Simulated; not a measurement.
Theory: DFT PBE, scalar-relativistic, plane waves, PAW. All cells share a 420 eV cutoff and Γ-centred k meshes spaced at most about 0.3 Å⁻¹ (about 0.25 or finer for metals, 2π included). Collinear spin in cells that started with moments and kept them past the coarse steps, no spin elsewhere.

Each of these unrelaxed guesses is relaxed in cell and atoms within its symmetry. A guess keeps its type if space group and coordination stay and the shape of the cell changes little (axis ratios within about 15 %, angles within 6°); the volume may change.

1. Al3Ga2Sb5

Space group R3m:H (No. 160). a = 4.048 Å, b = 4.048 Å, c = 49.572 Å, α = 90.00°, β = 90.00°, γ = 120.00°
```tsv
atom	site	symmetry	x	y	z
Al	3a	3m	0.0000	0.0000	0.0500
Al	3a	3m	0.6667	0.3333	0.1833
Al	3a	3m	0.0000	0.0000	0.2500
Ga	3a	3m	0.3333	0.6667	0.1167
Ga	3a	3m	0.3333	0.6667	0.3167
Sb	3a	3m	0.0000	0.0000	0.0000
Sb	3a	3m	0.3333	0.6667	0.0667
Sb	3a	3m	0.6667	0.3333	0.1333
Sb	3a	3m	0.0000	0.0000	0.2000
Sb	3a	3m	0.3333	0.6667	0.2667
```

2. HfNbO2

Space group Cmm2 (No. 35). a = 4.064 Å, b = 7.160 Å, c = 4.242 Å, α = 90.00°, β = 90.00°, γ = 90.00°
```
atom  site  symmetry       x       y       z
  Hf    2b       mm2  0.5000  0.0000  0.2812
  Nb    2a       mm2  0.0000  0.0000  0.9527
   O    4e       m.. 0.0000  0.3379  0.7203
```

3. MgRuO (collinear spin from parallel moments)

Space group P4/mmm (No. 123). a = 3.364 Å, b = 3.364 Å, c = 3.413 Å, α = 90.00°, β = 90.00°, γ = 90.00°
```json
{"atom": "Mg", "site": "1c", "symmetry": "4/mmm", "x": "0.5000", "y": "0.5000", "z": "0.0000"}
{"atom": "Ru", "site": "1a", "symmetry": "4/mmm", "x": "0.0000", "y": "0.0000", "z": "0.0000"}
{"atom": "O", "site": "1d", "symmetry": "4/mmm", "x": "0.5000", "y": "0.5000", "z": "0.5000"}
```

Problem. Which keep their type?

Solution. Guesses 1 and 3 keep their type.

```tsv
guess	kept	start group	end group	V start (Å³/atom)	V end	b/a and c/a, end over start	nearest neighbours start	nearest neighbours end
1	yes	R3m	R3m	23.4	30.1	1.00, 1.00	Al 4, Ga 4, Sb 4	Al 4, Ga 4, Sb 4
2	no	Cmm2	Cmmm	15.4	13.5	-	Hf 4, Nb 8, O 4	Hf 4, Nb 2, O 4
3	yes	P4/mmm	P4/mmm	12.9	18.1	1.00, 0.95	Mg 2, O 2, Ru 4	Mg 2, O 2, Ru 4
```

Neighbours count within 15 % of an atom's shortest distance; end groups are read at 0.02 Å (0.05 Å in metals).

Spin–orbit coupling, which can matter for Hf and Sb, is left out. In HfNbO2 Cmmm an odd number of electrons in the primitive cell allows no gap without spin; a larger cell or a magnetic state could open one. A magnetic state wasn't ruled out in cells without spin, among them HfNbO2 Cmmm. The magnetic state reached may not be the lowest. Cells relaxed within their symmetry can be saddle points.

Run times: 3 of the runs behind this (PBE cell relaxation; inputs of 3 to 10 atoms) took 5.1 to 13 min of wall time each, on 1 to 4 threads of AMD EPYC (Zen 3) or Intel Xeon at 2.5 GHz (Skylake/Cascade Lake). Launch command of the longest: `dft run input.yaml --threads 4 --pin off --max-ram 8192MiB --backend cpu --events-out ev --progress --plain --runs-dir out`. The hosts were shared, and the program was a development build.
